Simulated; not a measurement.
A crystal relaxed with r2SCAN in a PAW code has space group Pmm2 (No. 25) and a = 3.434 Å, b = 6.908 Å, c = 4.874 Å.

| atom | site | x | y | z |
| --- | --- | --- | --- | --- |
| Xx | 1a | 0.0000 | 0.0000 | 0.9961 |
| N | 1c | 0.5000 | 0.0000 | 0.2110 |
| In | 2h | 0.5000 | 0.2393 | 0.4994 |
| N | 2g | 0.0000 | 0.2322 | 0.7660 |
| In | 1b | 0.0000 | 0.5000 | 0.9995 |
| N | 1d | 0.5000 | 0.5000 | 0.2626 |

With r2SCAN the gap is 0.20 eV and direct, at Γ. With HSE06 the gap is 0.89 eV and direct, at Γ. With PBE the valence top at Y–Γ (0.90 of the way from Y) and the conduction bottom at Γ reach the same energy, so the least gap is zero; the least direct gap is 0.05 eV. Meshes: r2SCAN 8×4×6, HSE06 4×2×4, PBE 8×4×6.

**Question.** Which element is Xx?
A. Al
B. B
C. Tl
D. Ga

**Answer.** D. Xx is Ga: In3GaN4 as one 8-atom ordering (Pmm2) on the zincblende lattice. Around Ga lie 4 N at 1.96–2.01 Å; around N lie 2 Ga at 2.01 Å and 2 In at 2.17 Å; around In lie 4 N at 2.14–2.17 Å; around N lie 1 Ga at 1.96 Å and 3 In at 2.15–2.17 Å; around N lie 4 In at 2.14 Å.

Note: simulated data, non-magnetic, for a generated structure that need not be the stable one.

No spin-orbit coupling is included; it can move band edges with weight on the heavy atoms by tenths of an eV.

Gaps or overlaps of about a tenth of an eV are at the limit of these meshes: between the points read a gap can be smaller or closed.

The meshes of the hybrids are coarse, so their gaps aren't converged to the digits shown.

Wall time of the runs with 8 atoms in the input: PBE band structure, 11 s; r2SCAN single point, 12 s; r2SCAN relaxation, 40 s; PBE relaxation, 54 s; HSE06 single point, 72 s. They ran on 4 threads of Intel Xeon 6975P-C (Granite Rapids). Launch command: `dft run input.yaml --threads 4 --pin off --max-ram 6451MiB --backend cpu --events-out ev --progress --plain --runs-dir out`. This isn't a like-for-like benchmark. The hosts were shared, and the program was a development build.
